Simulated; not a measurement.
Computed with DFT PBE, scalar-relativistic, plane waves, PAW. Cutoff 420 eV, Γ-centred meshes of about 0.25 Å⁻¹ or finer for metals and 0.3 Å⁻¹ for insulators (2π included), Gaussian smearing. No spin polarisation.

All energies are static (0 K, no zero-point motion).

Two forms of Bi2Se3 were relaxed alike.

A.

```xyz
5
Lattice="4.1849 0.0000 0.0000 -2.0925 3.6243 0.0000 0.0000 0.0000 10.6859" Properties=species:S:1:pos:R:3 pbc="T T T"
Bi    2.0925    1.2081    8.7356
Bi    0.0000    2.4162    1.9504
Se    2.0925    1.2081    3.5167
Se    0.0000    2.4162    7.1693
Se    0.0000    0.0000    0.0000
```

B.

```xyz
10
Lattice="3.7573 2.1693 6.6000 -3.7573 2.1693 6.6000 0.0000 -4.3386 6.6000" Properties=species:S:1:pos:R:3 pbc="T T T"
Bi    0.0000    0.0000   16.7847
Bi    0.0000    0.0000   12.9152
Bi    0.0000    0.0000    3.0152
Bi    0.0000    0.0000    6.8848
Se   -1.1054    2.4241    8.2500
Se   -1.5466   -2.1693    8.2500
Se   -2.6520    0.2547   11.5500
Se    1.5466    2.1693   11.5500
Se    1.1054   -2.4241   11.5500
Se    2.6520   -0.2547    8.2500
```

Problem. Which form is favoured at zero pressure, and by what margin per atom?

Solution. A is lower, by 59 meV/atom. A has space group P-3m1 (No. 164), 32.4 Å³/atom and a gap of 0.78 eV on its mesh; B has the corundum type, space group R-3c (No. 167), 32.3 Å³/atom and a gap of 0.84 eV. In A, Bi is surrounded by 3 Se at 2.88 Å and 3 Se at 3.11 Å; Se on a site of symmetry 3m is surrounded by 3 Bi at 2.88 Å; Se on a site of symmetry -3m has 6 Bi at 3.11 Å. In B, Bi is surrounded by 6 Se at 2.94–2.99 Å; Se is surrounded by 4 Bi at 2.94–2.99 Å. Both come from trial cells of a structure search.

Weakly bound directions are ill-defined at this level, which has no dispersion term (P-3m1), and this can change margins and order among such cells. These runs have no spin–orbit coupling, which can matter for Bi. Kohn–Sham gaps at this level usually fall short of measured ones. The missing spin–orbit coupling can work the other way here. With atoms moved at random, A came back. B had no clear such test and can be a saddle point.

The layered form A, built of Se–Bi–Se–Bi–Se quintuple layers, lies 59 meV/atom below the corundum type, in line with the layered habit of real Bi2Se3. The preference probably reflects p-bonding. Bi and Se bond mainly through p orbitals at near-right angles, which suits the octahedral Bi and the pyramidal outer Se of A, with short bonds at 2.88 Å and longer ones at 3.11 Å to the shared central Se. Corundum instead imposes fourfold Se and face-sharing Bi octahedra, which bring cations close together.

The nearly equal volumes are misleading: A is clearly too expanded compared with the known crystal, most likely because the attraction between its layers is underestimated. Its gap of 0.78 eV also exceeds the measured one, which may stem from this expansion, from the absent spin–orbit inversion of Bi and Se p states, or from both. The observed rhombohedral stacking, with three quintuple layers per hexagonal repeat, is not among the forms compared, so A is not shown to be the ground state.

Wall time of the runs, where recorded: PBE cell relaxation (2 runs, 5 to 10 atoms), 1.8 to 7.5 min each on one thread; PBE phonon run, 8.9 min on 3 threads. They ran on Arm Neoverse V1. Launch command of the longest: `dft run input.yaml --threads 3 --pin off --max-ram 7680MiB --backend cpu --events-out ev --progress --plain --runs-dir out`. Each time covers all that its run computed. The hosts were shared, and the program was a development build.
